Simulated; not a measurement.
**SbRu (CsCl type) under strong compression**

```yaml
crystal:
  lattice:
    - [3.27589, 0.00000, 0.00000]
    - [0.00000, 3.27589, 0.00000]
    - [0.00000, 0.00000, 3.27589]
  atoms:
    - { symbol: Ru, position: [0.00000, 0.00000, 0.00000] }
    - { symbol: Sb, position: [0.50000, 0.50000, 0.50000] }
```

The cell comes from a relaxation on PAW files under the same functional, begun from a prototype that needn't be the stable phase.

Its volume is scaled at fixed shape and fractional positions.

Level of theory: DFT with PBE, scalar-relativistic, in the program; a Γ-centred 12×12×12 k mesh, Fermi–Dirac smearing of 0.1 eV, no spin polarisation. LAPW: all electrons, basis error target 1 meV/atom; PAW: frozen-core files, cutoff 420 eV; crystal datasets: all electrons, by PAW datasets that the program makes for each cell; norm-conserving: pseudopotentials, cutoff 1143 eV; PAW (cutoff 300 eV): frozen-core files, cutoff 300 eV.

Energies are extrapolated to zero smearing and count from the unscaled cell; pressure is positive in compression; gaps take the mesh and a band path. No temperature or zero-point motion is included.

Spin–orbit coupling is left out, which matters for the heavy atoms.

```
V/V0  V (Å³/atom)  P LAPW (GPa)  ΔE LAPW (eV/atom)  P PAW − LAPW (GPa)  ΔE PAW − LAPW (meV/atom)
1.00        17.58          0.00              0.000                0.01                       0.0
0.92        16.17         16.31              0.065                0.03                       0.2
0.84        14.77          42.9              0.313                0.05                       0.5
0.76        13.36          86.2              0.863                0.08                       1.1
0.68        11.95         158.7              1.906                0.09                       1.9
0.60        10.55         282.6              3.791                0.13                       2.8
0.52         9.14         504.8                  ?                0.24                       4.4
0.45         7.91         857.6             12.242                0.66                       7.6
```

Question: Give the missing entry: row "0.52", column "ΔE LAPW (eV/atom)".

Answer: 7.144.

Question: Fit the Vinet equation to the LAPW pressures over the whole range, with residuals weighted by 1/(|P| + 0.03·Pmax).

Answer: V0 = 17.59 Å³/atom, B0 = 154 GPa and B0′ = 5.37, and the fit misses no point by more than 5.4 GPa. A fit over so wide a range pins B0 less well than one near rest.

Question: From the table, what is the rise of the enthalpy H = E + pV up to the last row, and how stiff is the crystal between the last two rows?

Answer: ΔH = 12.242 eV + (857.6 GPa × 7.91 Å³ + 0.00 GPa × 17.58 Å³) × 0.006242 eV/(GPa·Å³) = 54.58 eV/atom, of which pV makes 78 %. The mean bulk modulus there is −ΔP/Δln V = 2440 GPa.

Question: At the smallest volume, how far do crystal datasets and norm-conserving and PAW (cutoff 300 eV) lie from LAPW in pressure?

Answer: crystal datasets: +0.01 GPa; norm-conserving: +3.35 GPa; PAW (cutoff 300 eV): +2.51 GPa, on a LAPW pressure of 857.6 GPa.

Question: How do the Löwdin populations by LAPW change from the unscaled cell to the last row?

Answer: Ru 4s 1.97 → 1.88, Ru 5s 0.54 → 0.46, Ru 4d 7.62 → 8.40, Sb 4s 1.99 → 1.94, Sb 5s 1.61 → 1.10, Sb 5p 3.12 → 3.07 electrons an atom. These are projections on the shells that the free atoms fill; 0.16 e a cell lies outside them at the start and 0.25 e at the end.

Time and hardware: 19 timed runs behind this (inputs of 2 atoms) took 3.1 to 69 s of wall time each (median 17 s), on one thread of Arm Neoverse N1. Launch command: `dft run input.yaml --threads 1 --pin off --max-ram 2048MiB --backend cpu --events-out ev --progress --plain --runs-dir out`. The hosts were shared with other jobs. The program was a development build.
